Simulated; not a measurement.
Level of theory: DFT PBE, scalar-relativistic, plane waves, PAW. All cells share a 420 eV cutoff and Γ-centred k meshes spaced about 0.3 Å⁻¹ or finer (0.25 for metals, 2π included). No spin polarisation.

These are static total energies at zero pressure.

Two relaxed structures of SiW2:

A.

```xyz
6
Lattice="-2.9889 2.9889 2.4626 2.9889 -2.9889 2.4626 2.9889 2.9889 -2.4626" Properties=species:S:1:pos:R:3 pbc="T T T"
Si    0.0000    0.0000    1.2313
Si    0.0000    0.0000    3.6939
W     3.9408    0.9518    0.0000
W    -0.9518    2.0371    2.4626
W     2.0371    0.9518    2.4626
W     0.9518    2.0371    0.0000
```

B.

```xyz
6
Lattice="3.2009 0.0000 0.0000 0.0000 3.2009 0.0000 0.0000 0.0000 8.7337" Properties=species:S:1:pos:R:3 pbc="T T T"
Si    0.0000    1.6005    8.0302
Si    1.6005    0.0000    0.7034
W     0.0000    1.6005    5.1394
W     1.6005    0.0000    3.5942
W     1.6005    0.0000    6.7598
W     0.0000    1.6005    1.9739
```

Problem. Which is lower in energy, and by how much?

Solution. B is lower, by 24 meV/atom. A has space group I4/mcm (No. 140), 14.7 Å³/atom and no gap on its mesh; B has space group P4/nmm (No. 129), 14.9 Å³/atom and no gap. Counting Si atoms around W (those within 1.25 times the shortest such distance or 1.15 times the sum of covalent radii, 1.27 where that leaves under three; a slash parts the counts of unlike sites), A has W 4 and B has W 1/5. A holds Si–Si chains (shortest 2.46 Å); in B the shortest Si–Si distance is 2.67 Å, near bonding range too. In A, around Si lie 2 Si at 2.46 Å and 8 W at 2.56 Å; W has 4 Si at 2.56 Å, 1 W at 2.69 Å, 2 W at 2.90 Å and 8 W at 3.11–3.18 Å. In B, around Si lie 5 W at 2.60–2.68 Å, 4 Si at 2.67 Å, 1 W at 2.89 Å and 4 Si at 3.20 Å; around W on its first site lie 8 W at 2.74–2.78 Å, 1 Si at 2.89 Å and 5 W at 3.17–3.20 Å; W on its second site has 5 Si at 2.60–2.68 Å, 4 W at 2.78 Å and 5 W at 3.17–3.20 Å. Both come from trial cells of a structure search.

The k mesh leaves some 4 meV/atom of noise in the energy of each metallic cell. These runs have no spin–orbit coupling, which can matter for W. With atoms moved at random, B came back. A had no clear such test and can be a saddle point.

Wall-clock times, where recorded: PBE cell relaxation (2 runs, 6 atoms), 53 to 76 s each on one thread; PBE phonon run, 4.5 min on 3 threads. They ran on Arm Neoverse V1. Launch command of the longest: `dft run input.yaml --threads 3 --pin off --max-ram 7680MiB --backend cpu --events-out ev --progress --plain --runs-dir out`. Each time covers all that its run computed. The hosts were shared with other jobs. The program was a development build.
